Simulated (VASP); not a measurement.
Set up this calculation in VASP 6.6.1, as the native input.

| Quantity | Value |
| --- | --- |
| Task | single point |
| Functional | LDA |
| Potentials or basis | VASP PAW LDA potentials, release 64 (Pd, Te) |
| Cutoff | 520 eV |
| k mesh | 5 × 5 × 5 |
| Occupations | gaussian, width 0.05 eV |
| Spin | collinear spin, ferromagnetic start |
| Starting moments | [0.5, 0.0] μB |
| Hubbard terms | Pd d U = 4 eV |
| Further INCAR settings | ALGO = Normal; EDIFF = 1e-06 |

The structure of TePd lies in POSCAR:

```
TePd
1.0
    4.0347723400      0.0000000000      0.0000000000
   -2.0173861700      3.4942153400      0.0000000000
    0.0000000000      0.0000000000      3.9377379000
Pd Te
1 1
Direct
    0.0000000000      0.0000000000      0.0000000000
    0.6666666667      0.3333333333      0.5000000000
```

Measurements of this composition are mostly on another form, of space group No. 194.

These files were run (other wordings do the same):

INCAR

```
SYSTEM = TePd
PREC     = Accurate       ! precision mode
ENCUT    = 520            ! plane-wave cutoff, eV
EDIFF    = 1E-6           ! SCF threshold, eV
ISMEAR   = 0              ! smearing method
SIGMA    = 0.05           ! smearing width, eV
LREAL    = .False.        ! projectors in reciprocal space
LASPH    = .True.         ! aspherical terms in the spheres
NELM     = 60             ! most SCF steps
ALGO     = Normal         ! electronic algorithm
ISIF     = 2              ! what is computed and relaxed
LWAVE    = .False.        ! write WAVECAR
LCHARG   = .True.         ! write CHGCAR
ISPIN    = 2              ! spin polarisation
MAGMOM   = 0.5 0          ! initial moments
LORBIT   = 11             ! projections on sites
LMAXMIX  = 4              ! l up to which the mixer works
LDAU     = .True.         ! DFT+U
LDAUTYPE = 2            
LDAUL    = 2 -1           ! shell
LDAUU    = 4 0            ! U, eV
LDAUJ    = 0 0          
LDAUPRINT= 1            
LELF     = .True.         ! ELF
LVHAR    = .True.
```

KPOINTS

```
regular mesh
0
Gamma
  5 5 5
  0 0 0
```

Potentials or basis: VASP PAW LDA potentials, release 64 (Pd, Te).

Launch:

```sh
$ cat potpaw_LDA.64/Pd/POTCAR potpaw_LDA.64/Te/POTCAR > POTCAR
$ mpirun -np 1 vasp_std > vasp.out
```

Results of the run:

| Property | Result |
| --- | --- |
| Pressure | -16.7 GPa |
| Band gap on the k mesh | none (metal or under the smearing width) |
| Net moment | 0.00 μB per cell |
| Valence electrons inside the program's atomic spheres | Pd 9.42; Te 3.17 |

Caveat: the U is typed as a test and isn't derived for this compound.

Run time: 19 s on 1 thread of Intel(R) Xeon(R) Platinum 8488C (Sapphire Rapids), on a shared host, peak memory 0.16 GiB.
